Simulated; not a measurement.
# Structures of Zn3P: which is lowest?

Plane-wave DFT with scalar-relativistic PAW potentials, cutoff 420 eV, Γ-centred meshes chosen by cell and gap, Gaussian smearing with energies taken to zero width. Every cell was relaxed (cell and atoms) in a run of its own, within the symmetry of its start. Functional: PBE.

Relaxed structures (starts from databases or built by putting these elements on another compound's sites):
A. Pm-3m, 4 atoms in the computed cell, a = 3.961 Å; sites (symmetry × multiplicity) Zn 4/mm.m × 3, P m-3m × 1; start: built
B. Fm-3m, 4 atoms in the computed cell, a = 6.372 Å; sites (symmetry × multiplicity) Zn -43m × 8 + m-3m × 4, P m-3m × 4; start: built
C. P6_3/mmc, 8 atoms in the computed cell, a = 4.471 Å, c = 7.886 Å; sites (symmetry × multiplicity) Zn -6m2 × 2 + 3m. × 4, P -6m2 × 2; start: built

Rank them by energy. Could pressure change the order?

```csv
structure,group,E − E(lowest) (meV/atom),V (Å³/atom),gap on mesh (eV)
A,Pm-3m,0.0,15.54,0.00
C,P6_3/mmc,86,17.06,0.00
B,Fm-3m,90,16.17,0.00
```

A is lowest, 86 meV/atom under C. The lowest is also the densest of these, so pressure wouldn't bring one of the others in at first order. Other structures may lie lower than all of these, and vibrations aren't counted.

Timing: 3 timed runs behind this (PBE cell relaxation; inputs of 4 to 8 atoms) took 43 s to 6 min of wall time each, on one thread of Intel Xeon Platinum 8259CL (Skylake/Cascade Lake). Launch command: `dft run input.yaml --threads 1 --pin off --max-ram 2560MiB --backend cpu --events-out ev --progress --plain --runs-dir out`. The hosts were shared, and the program was a development build.
